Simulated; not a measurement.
# Dielectric response of SiC (10-10) films, part 2 of 3

How well do thin wurtzite SiC (10-10) films screen a perpendicular field?

Plane-wave DFT, PBEsol, built-in PAW (the session's first sound run).

So far. Step 10 (Relaxation, 16 atoms, units 4): The gap is 1.45 eV, with the valence edge 5.58 eV and the conduction edge 4.13 eV under the upper vacuum level. Step 11 (Single point on the relaxed film, 16 atoms, units 4): The gap is 1.45 eV, with the valence edge 5.58 eV and the conduction edge 4.13 eV under the upper vacuum level.

## (12) Atoms held, 16 atoms, units 4, field 0.05 V/Å

input.yaml

```yaml
crystal:
  lattice:
    - [3.08, 0.0, 0.0]
    - [0.0, 5.05, 0.0]
    - [0.0, 0.0, 26.8911941455]
  atoms:
    - { symbol: Si, position: [0.0, 0.0225644191, 0.3444563273] }
    - { symbol: C, position: [0.0, 0.3641384552, 0.3382700233] }
    - { symbol: Si, position: [0.5, 0.4901061875, 0.3655329698] }
    - { symbol: C, position: [0.5, 0.8641081592, 0.3666588155] }
    - { symbol: Si, position: [0.5, 0.0043581638, 0.4346322469] }
    - { symbol: C, position: [0.5, 0.3779693893, 0.4343142631] }
    - { symbol: Si, position: [0.0, 0.500226011, 0.4667360285] }
    - { symbol: C, position: [0.0, 0.8765292297, 0.466553545] }
    - { symbol: Si, position: [0.0, 0.0002260117, 0.5332639725] }
    - { symbol: C, position: [0.0, 0.3765292308, 0.533446454] }
    - { symbol: Si, position: [0.5, 0.5043581624, 0.5653677544] }
    - { symbol: C, position: [0.5, 0.8779693861, 0.5656857355] }
    - { symbol: Si, position: [0.5, -0.0098938138, 0.6344670312] }
    - { symbol: C, position: [0.5, 0.3641081563, 0.6333411828] }
    - { symbol: Si, position: [0.0, 0.5225644065, 0.6555436746] }
    - { symbol: C, position: [0.0, 0.8641384453, 0.6617299756] }
kpoints:
  mp_grid: { grid: [8, 6, 1] }
hamiltonian:
  xc: pbesol
scf:
  occupations: { method: fixed }
  convergence: { dr2_threshold: 1.0e-10 }
efield:
  axis: 3
  dipole_correction: true
  ramp_position: 0.97
  ramp_width: 0.06
  amplitude: 0.05
output:
  write_potential: true
  write_density: true
  volumetric_format: npy
```

Command:

```console
$ dft run input.yaml --threads 4 --pin off --max-ram 16384MiB --backend cpu --events-out ev --progress --plain --runs-dir out
```

Elapsed: 20 s, on 4 threads of Arm Neoverse V1, shared host; peak memory 0.96 GiB.

The dipole is 0.0433 e·Å, and the gap on the mesh 1.444 eV.

## (13) Single point, 16 atoms, units 4, field -0.05 V/Å

Changes to input.yaml since step 12:

```diff
@@ -34,3 +34,3 @@
   ramp_width: 0.06
-  amplitude: 0.05
+  amplitude: -0.05
 output:
```

The job ended after 20 s (4 threads; peak memory 0.96 GiB).

The dipole is -0.0433 e·Å, and the gap on the mesh 1.444 eV.

## (14) Response with the atoms held, 16 atoms, units 4

This step: plane-wave DFT, PBEsol, built-in PAW; response to a field along the normal, atoms held.

Local field over the applied field, running mean. From the potentials at -0.05 and 0.05 V/Å; running mean over 2.667 Å, taken twice. Table of local field over applied field by z:

z (Å), local field over applied field and a bar from the least value:
```
      4.5      0.995 ##############################
      5.0      0.987 ##############################
      5.5      0.968 #############################
      6.0      0.929 ############################
      6.5      0.862 #########################
      7.0      0.765 ######################
      7.5      0.641 ##################
      8.0      0.504 #############
      8.5      0.370 #########
      9.0      0.260 #####
      9.5      0.181 ##
     10.0      0.133 #
     10.5      0.112 
     11.0      0.109 
     11.5      0.112 
     12.0      0.116 
     12.5      0.119 
     13.0      0.121 
     13.5      0.122 
     14.0      0.121 
     14.5      0.119 
     15.0      0.115 
     15.5      0.112 
     16.0      0.109 
     16.5      0.115 
     17.0      0.141 #
     17.5      0.195 ###
     18.0      0.281 ######
     18.5      0.398 ##########
     19.0      0.534 ##############
     19.5      0.670 ###################
     20.0      0.788 #######################
     20.5      0.879 ##########################
     21.0      0.939 ############################
     21.5      0.973 #############################
     22.0      0.989 ##############################
     22.5      0.996 ##############################
```

The induced dipole is that of a conductor 10.06 Å thick.

## (15) Relaxing the film, 20 atoms, units 5

This step: plane-wave DFT, PBEsol, built-in PAW.

System of this step: SiC (10-10), 5 units. The cell holds 20 atoms: 10 Si and 10 C. Its edges and angles: a = 3.080 Å, b = 5.050 Å, c = 29.559 Å, α = 90.0°, β = 90.0°, γ = 90.0°. It derives from SiC (wurtzite SiC). Vacuum lies along c.

input.yaml

```yaml
crystal:
  lattice:
    - [3.08, 0.0, 0.0]
    - [0.0, 5.05, 0.0]
    - [0.0, 0.0, 29.5585523892]
  atoms:
    - { symbol: Si, position: [0.0, 0.0, 0.3044804049] }
    - { symbol: C, position: [0.0, 0.375, 0.3044804049] }
    - { symbol: Si, position: [0.5, 0.5, 0.3345603426] }
    - { symbol: C, position: [0.5, 0.875, 0.3345603426] }
    - { symbol: Si, position: [0.5, 0.0, 0.394720218] }
    - { symbol: C, position: [0.5, 0.375, 0.394720218] }
    - { symbol: Si, position: [0.0, 0.5, 0.4248001557] }
    - { symbol: C, position: [0.0, 0.875, 0.4248001557] }
    - { symbol: Si, position: [0.0, 0.0, 0.4849600311] }
    - { symbol: C, position: [0.0, 0.375, 0.4849600311] }
    - { symbol: Si, position: [0.5, 0.5, 0.5150399689] }
    - { symbol: C, position: [0.5, 0.875, 0.5150399689] }
    - { symbol: Si, position: [0.5, 0.0, 0.5751998443] }
    - { symbol: C, position: [0.5, 0.375, 0.5751998443] }
    - { symbol: Si, position: [0.0, 0.5, 0.605279782] }
    - { symbol: C, position: [0.0, 0.875, 0.605279782] }
    - { symbol: Si, position: [0.0, 0.0, 0.6654396574] }
    - { symbol: C, position: [0.0, 0.375, 0.6654396574] }
    - { symbol: Si, position: [0.5, 0.5, 0.6955195951] }
    - { symbol: C, position: [0.5, 0.875, 0.6955195951] }
kpoints:
  mp_grid: { grid: [8, 6, 1] }
hamiltonian:
  xc: pbesol
scf:
  occupations: { method: fixed }
  convergence: { dr2_threshold: 1.0e-09 }
efield:
  axis: 3
  dipole_correction: true
  ramp_position: 0.97
  ramp_width: 0.06
relax:
  f_tol: 0.003
  max_steps: 100
output:
  write_potential: true
  write_density: true
  volumetric_format: npy
```

Elapsed: 1.9 min, on 4 threads; peak memory 1.1 GiB.

The steps of the relaxation:

| step | energy less that of the first step (eV) | largest force component (eV/Å) |
| --- | --- | --- |
| 1 | 0.0000 | 2.3176 |
| 2 | -0.9113 | 1.6717 |
| 3 | -1.1683 | 2.2037 |
| 4 | -1.2946 | 0.2293 |
| 5 | -1.3044 | 0.0452 |
| 6 | -1.3049 | 0.0124 |
| 7 | -1.3049 | 0.0133 |
| 8 | -1.3049 | 0.0007 |

Forces are held to the 2 operations that the run works with; a distortion that breaks them can't arise in this run.

The atoms that moved most (Å):

| atom | dx | dy | dz | length |
| --- | --- | --- | --- | --- |
| Si1 | 0.000 | 0.111 | 0.265 | 0.287 |
| Si19 | 0.000 | 0.111 | -0.265 | 0.287 |
| C20 | 0.000 | -0.058 | -0.097 | 0.113 |
| C2 | 0.000 | -0.058 | 0.097 | 0.113 |
| Si17 | 0.000 | -0.053 | 0.057 | 0.078 |
| Si3 | 0.000 | -0.053 | -0.057 | 0.078 |
| C18 | 0.000 | -0.058 | 0.025 | 0.063 |
| C4 | 0.000 | -0.058 | -0.025 | 0.063 |

The relaxation took 8 steps and lowered the energy by 1.3 eV; the largest force on the free atoms ends at 6.9e-4 eV/Å.

The gap is 1.51 eV, with the valence edge 5.63 eV and the conduction edge 4.12 eV under the upper vacuum level.

## (16) The relaxed film, single point, 20 atoms, units 5

input.yaml

```yaml
crystal:
  lattice:
    - [3.08, 0.0, 0.0]
    - [0.0, 5.05, 0.0]
    - [0.0, 0.0, 29.5585523892]
  atoms:
    - { symbol: Si, position: [0.0, 0.022038209, 0.3134329323] }
    - { symbol: C, position: [0.0, 0.3635988888, 0.3077782854] }
    - { symbol: Si, position: [0.5, 0.4894802784, 0.3326269037] }
    - { symbol: C, position: [0.5, 0.8635954229, 0.333701735] }
    - { symbol: Si, position: [0.5, 0.0042472496, 0.3954768789] }
    - { symbol: C, position: [0.5, 0.3777114497, 0.395131163] }
    - { symbol: Si, position: [0.0, 0.4992771633, 0.4247792792] }
    - { symbol: C, position: [0.0, 0.8760942784, 0.4246184352] }
    - { symbol: Si, position: [0.0, 0.0017513524, 0.4850007605] }
    - { symbol: C, position: [0.0, 0.3772057244, 0.4852952433] }
    - { symbol: Si, position: [0.5, 0.5017513527, 0.5149992405] }
    - { symbol: C, position: [0.5, 0.8772057234, 0.5147047572] }
    - { symbol: Si, position: [0.5, -0.0007228381, 0.5752207213] }
    - { symbol: C, position: [0.5, 0.3760942765, 0.5753815646] }
    - { symbol: Si, position: [0.0, 0.5042472465, 0.6045231217] }
    - { symbol: C, position: [0.0, 0.8777114462, 0.6048688363] }
    - { symbol: Si, position: [0.0, -0.0105197253, 0.6673730961] }
    - { symbol: C, position: [0.0, 0.3635954179, 0.6662982641] }
    - { symbol: Si, position: [0.5, 0.5220382009, 0.6865670682] }
    - { symbol: C, position: [0.5, 0.8635988823, 0.6922217134] }
kpoints:
  mp_grid: { grid: [8, 6, 1] }
hamiltonian:
  xc: pbesol
scf:
  occupations: { method: fixed }
  convergence: { dr2_threshold: 1.0e-09 }
efield:
  axis: 3
  dipole_correction: true
  ramp_position: 0.97
  ramp_width: 0.06
output:
  eigenvalues: true
  write_potential: true
  write_density: true
  volumetric_format: npy
```

The job ended after 25 s (4 threads; peak memory 1.2 GiB; 99 s of CPU time).

The gap is 1.51 eV, with the valence edge 5.63 eV and the conduction edge 4.12 eV under the upper vacuum level.

## (17) Atoms held, 20 atoms, units 5, field 0.05 V/Å

Changes to input.yaml since step 16:

```diff
@@ -32,3 +32,3 @@
   occupations: { method: fixed }
-  convergence: { dr2_threshold: 1.0e-09 }
+  convergence: { dr2_threshold: 1.0e-10 }
 efield:
@@ -38,4 +38,4 @@
   ramp_width: 0.06
+  amplitude: 0.05
 output:
-  eigenvalues: true
   write_potential: true
```

Run time: 30 s. Hardware: 4 threads; peak memory 1.2 GiB.

The dipole is 0.0530 e·Å, and the gap on the mesh 1.474 eV.

## (18) Atoms held, 20 atoms, units 5, field -0.05 V/Å

Changes to input.yaml since step 17:

```diff
@@ -38,3 +38,3 @@
   ramp_width: 0.06
-  amplitude: 0.05
+  amplitude: -0.05
 output:
```

The job ended after 30 s (4 threads; peak memory 1.2 GiB).

The dipole is -0.0530 e·Å, and the gap on the mesh 1.474 eV.

## (19) Response with the atoms held, 20 atoms, units 5

This step: plane-wave DFT, PBEsol, built-in PAW; response to a field along the normal, atoms held.

Local field over the applied field, running mean. From the potentials at -0.05 and 0.05 V/Å; running mean over 2.667 Å, taken twice. Local field over applied field against z:

| z (Å) | local field over applied field |
| --- | --- |
| 5 | 0.987 |
| 6 | 0.928 |
| 7 | 0.765 |
| 8 | 0.504 |
| 9 | 0.261 |
| 10 | 0.135 |
| 11 | 0.113 |
| 12 | 0.121 |
| 13 | 0.129 |
| 14 | 0.133 |
| 15 | 0.133 |
| 16 | 0.131 |
| 17 | 0.126 |
| 18 | 0.117 |
| 19 | 0.114 |
| 20 | 0.175 |
| 21 | 0.357 |
| 22 | 0.626 |
| 23 | 0.852 |
| 24 | 0.964 |
| 25 | 0.994 |

The induced dipole is that of a conductor 12.34 Å thick.

## (20) Field on, atoms free, 20 atoms, units 5, field 0.05 V/Å

This step: plane-wave DFT, PBEsol, built-in PAW.

The same pair of relaxations in the field for this thickness.

Changes to input.yaml since step 18:

```diff
@@ -38,3 +38,6 @@
   ramp_width: 0.06
-  amplitude: -0.05
+  amplitude: 0.05
+relax:
+  f_tol: 0.0006
+  max_steps: 70
 output:
```

Run time: 62 s. Hardware: 4 threads; peak memory 1.1 GiB.

Hardly anything moved in the relaxation; the energy changed by under 0.2 meV an atom.

The relaxation took 4 steps and lowered the energy by 6.4e-5 eV; the largest force on the free atoms ends at 2.9e-4 eV/Å.

The dipole is 0.0556 e·Å, and the gap on the mesh 1.490 eV.

## (21) Relaxing in the field, 20 atoms, units 5, field -0.05 V/Å

Changes to input.yaml since step 20:

```diff
@@ -38,3 +38,3 @@
   ramp_width: 0.06
-  amplitude: 0.05
+  amplitude: -0.05
 relax:
```

It took 68 s on 4 threads; peak memory 1.1 GiB.

Hardly anything moved in the relaxation; the energy changed by under 0.2 meV an atom.

The relaxation took 4 steps and lowered the energy by 6.4e-5 eV; the largest force on the free atoms ends at 2.3e-4 eV/Å.

The dipole is -0.0556 e·Å, and the gap on the mesh 1.490 eV.

## (22) Response with the atoms relaxed, 20 atoms, units 5

This step: plane-wave DFT, PBEsol, built-in PAW; response to a field along the normal, atoms relaxed.

Local field over the applied field, running mean. From the potentials at -0.05 and 0.05 V/Å; running mean over 2.667 Å, taken twice. Table of local field over applied field by z:

z (Å), local field over applied field and a bar:
```
        5      0.987 ##############################
        6      0.928 ############################
        7      0.762 ######################
        8      0.477 #############
        9      0.226 #####
       10      0.087 #
       11      0.068 
       12      0.077 
       13      0.089 #
       14      0.092 #
       15      0.094 #
       16      0.091 #
       17      0.089 #
       18      0.068 
       19      0.073 
       20      0.124 ##
       21      0.324 ########
       22      0.608 #################
       23      0.850 #########################
       24      0.965 #############################
       25      0.995 ##############################
```

The induced dipole is that of a conductor 12.93 Å thick.

## (23) Relaxing the film, 24 atoms, units 6

This step: plane-wave DFT, PBEsol, built-in PAW.

System of this step: SiC (10-10), 6 units. The cell holds 24 atoms: 12 Si and 12 C. Its edges and angles: a = 3.080 Å, b = 5.050 Å, c = 32.226 Å, α = 90.0°, β = 90.0°, γ = 90.0°. It derives from SiC (wurtzite SiC). Vacuum lies along c.

input.yaml

```yaml
crystal:
  lattice:
    - [3.08, 0.0, 0.0]
    - [0.0, 5.05, 0.0]
    - [0.0, 0.0, 32.2259106328]
  atoms:
    - { symbol: Si, position: [0.0, 0.0, 0.2792783764] }
    - { symbol: C, position: [0.0, 0.375, 0.2792783764] }
    - { symbol: Si, position: [0.5, 0.5, 0.3068685794] }
    - { symbol: C, position: [0.5, 0.875, 0.3068685794] }
    - { symbol: Si, position: [0.5, 0.0, 0.3620489853] }
    - { symbol: C, position: [0.5, 0.375, 0.3620489853] }
    - { symbol: Si, position: [0.0, 0.5, 0.3896391882] }
    - { symbol: C, position: [0.0, 0.875, 0.3896391882] }
    - { symbol: Si, position: [0.0, 0.0, 0.4448195941] }
    - { symbol: C, position: [0.0, 0.375, 0.4448195941] }
    - { symbol: Si, position: [0.5, 0.5, 0.4724097971] }
    - { symbol: C, position: [0.5, 0.875, 0.4724097971] }
    - { symbol: Si, position: [0.5, 0.0, 0.5275902029] }
    - { symbol: C, position: [0.5, 0.375, 0.5275902029] }
    - { symbol: Si, position: [0.0, 0.5, 0.5551804059] }
    - { symbol: C, position: [0.0, 0.875, 0.5551804059] }
    - { symbol: Si, position: [0.0, 0.0, 0.6103608118] }
    - { symbol: C, position: [0.0, 0.375, 0.6103608118] }
    - { symbol: Si, position: [0.5, 0.5, 0.6379510147] }
    - { symbol: C, position: [0.5, 0.875, 0.6379510147] }
    - { symbol: Si, position: [0.5, 0.0, 0.6931314206] }
    - { symbol: C, position: [0.5, 0.375, 0.6931314206] }
    - { symbol: Si, position: [0.0, 0.5, 0.7207216236] }
    - { symbol: C, position: [0.0, 0.875, 0.7207216236] }
kpoints:
  mp_grid: { grid: [8, 6, 1] }
hamiltonian:
  xc: pbesol
scf:
  occupations: { method: fixed }
  convergence: { dr2_threshold: 1.0e-09 }
efield:
  axis: 3
  dipole_correction: true
  ramp_position: 0.97
  ramp_width: 0.06
relax:
  f_tol: 0.003
  max_steps: 100
output:
  write_potential: true
  write_density: true
  volumetric_format: npy
```

The job ended after 2.7 min (4 threads; peak memory 1.3 GiB).

Relaxation path:

| step | energy less that of the first step (eV) | largest force component (eV/Å) |
| --- | --- | --- |
| 1 | 0.0000 | 2.3182 |
| 2 | -0.9113 | 1.6718 |
| 3 | -1.1685 | 2.1980 |
| 4 | -1.2964 | 0.2250 |
| 5 | -1.3038 | 0.0405 |
| 6 | -1.3042 | 0.0171 |
| 7 | -1.3043 | 0.0037 |
| 8 | -1.3043 | 0.0003 |

The run keeps the 2 symmetry operations that it works with, so distortions that break them were not tested.

The atoms that moved most (Å):

| atom | dx | dy | dz | length |
| --- | --- | --- | --- | --- |
| Si23 | 0.000 | 0.110 | -0.267 | 0.289 |
| Si1 | 0.000 | 0.110 | 0.267 | 0.289 |
| C2 | 0.000 | -0.059 | 0.099 | 0.115 |
| C24 | 0.000 | -0.059 | -0.099 | 0.115 |
| Si3 | 0.000 | -0.055 | -0.055 | 0.078 |
| Si21 | 0.000 | -0.055 | 0.055 | 0.078 |
| C4 | 0.000 | -0.059 | -0.022 | 0.063 |
| C22 | 0.000 | -0.059 | 0.022 | 0.063 |

The relaxation took 8 steps and lowered the energy by 1.3 eV; the largest force on the free atoms ends at 3.4e-4 eV/Å.

The gap is 1.54 eV, with the valence edge 5.66 eV and the conduction edge 4.12 eV under the upper vacuum level.

## (24) The relaxed film, single point, 24 atoms, units 6

input.yaml

```yaml
crystal:
  lattice:
    - [3.08, 0.0, 0.0]
    - [0.0, 5.05, 0.0]
    - [0.0, 0.0, 32.2259106328]
  atoms:
    - { symbol: Si, position: [0.0, 0.0216997908, 0.2875630263] }
    - { symbol: C, position: [0.0, 0.3632462401, 0.2823510286] }
    - { symbol: Si, position: [0.5, 0.4891121433, 0.3051524889] }
    - { symbol: C, position: [0.5, 0.8632529739, 0.3061713111] }
    - { symbol: Si, position: [0.5, 0.0040004512, 0.3628259503] }
    - { symbol: C, position: [0.5, 0.3774291191, 0.3624663348] }
    - { symbol: Si, position: [0.0, 0.4988612805, 0.3896819388] }
    - { symbol: C, position: [0.0, 0.8757630279, 0.3895808306] }
    - { symbol: Si, position: [0.0, 0.0017922364, 0.4449273327] }
    - { symbol: C, position: [0.0, 0.3770754047, 0.4451385537] }
    - { symbol: Si, position: [0.5, 0.5009074442, 0.4725158726] }
    - { symbol: C, position: [0.5, 0.8768598723, 0.4722545291] }
    - { symbol: Si, position: [0.5, 0.0009074437, 0.5274841266] }
    - { symbol: C, position: [0.5, 0.3768598725, 0.5277454702] }
    - { symbol: Si, position: [0.0, 0.5017922368, 0.5550726664] }
    - { symbol: C, position: [0.0, 0.8770754053, 0.5548614462] }
    - { symbol: Si, position: [0.0, -0.0011387181, 0.6103180607] }
    - { symbol: C, position: [0.0, 0.37576303, 0.6104191699] }
    - { symbol: Si, position: [0.5, 0.5040004546, 0.6371740492] }
    - { symbol: C, position: [0.5, 0.8774291226, 0.6375336663] }
    - { symbol: Si, position: [0.5, -0.0108878532, 0.6948475111] }
    - { symbol: C, position: [0.5, 0.3632529792, 0.69382869] }
    - { symbol: Si, position: [0.0, 0.5216997975, 0.712436974] }
    - { symbol: C, position: [0.0, 0.8632462447, 0.717648972] }
kpoints:
  mp_grid: { grid: [8, 6, 1] }
hamiltonian:
  xc: pbesol
scf:
  occupations: { method: fixed }
  convergence: { dr2_threshold: 1.0e-09 }
efield:
  axis: 3
  dipole_correction: true
  ramp_position: 0.97
  ramp_width: 0.06
output:
  eigenvalues: true
  write_potential: true
  write_density: true
  volumetric_format: npy
```

It took 36 s on 4 threads; peak memory 1.5 GiB.

The gap is 1.54 eV, with the valence edge 5.66 eV and the conduction edge 4.12 eV under the upper vacuum level.

## (25) Atoms held, 24 atoms, units 6, field 0.05 V/Å

Changes to input.yaml since step 24:

```diff
@@ -36,3 +36,3 @@
   occupations: { method: fixed }
-  convergence: { dr2_threshold: 1.0e-09 }
+  convergence: { dr2_threshold: 1.0e-10 }
 efield:
@@ -42,4 +42,4 @@
   ramp_width: 0.06
+  amplitude: 0.05
 output:
-  eigenvalues: true
   write_potential: true
```

It took 42 s on 4 threads; peak memory 1.4 GiB; 2.8 min of CPU time.

The dipole is 0.0628 e·Å, and the gap on the mesh 1.484 eV.

## (26) Atoms held, 24 atoms, units 6, field -0.05 V/Å

Changes to input.yaml since step 25:

```diff
@@ -42,3 +42,3 @@
   ramp_width: 0.06
-  amplitude: 0.05
+  amplitude: -0.05
 output:
```

It took 43 s on 4 threads; peak memory 1.5 GiB; 2.8 min of CPU time.

The dipole is -0.0628 e·Å, and the gap on the mesh 1.484 eV.

(Continued in part 3 of 3.)

[Logs are printed without paths, hosts, clocks, repeated set-up lines and the standing remarks that a program may print on its own settings, such as how far it seeks lower states.]

[Hosts, paths, dates, database ids (printed as entryN), source tags and the programs' standing remarks are cut or masked in the printed files.]

[Maps of the electrostatic potential energy from the program leave out the sawtooth potential of an applied field or a dipole correction, so their vacuum need not be flat; planar profiles and work functions include it.]
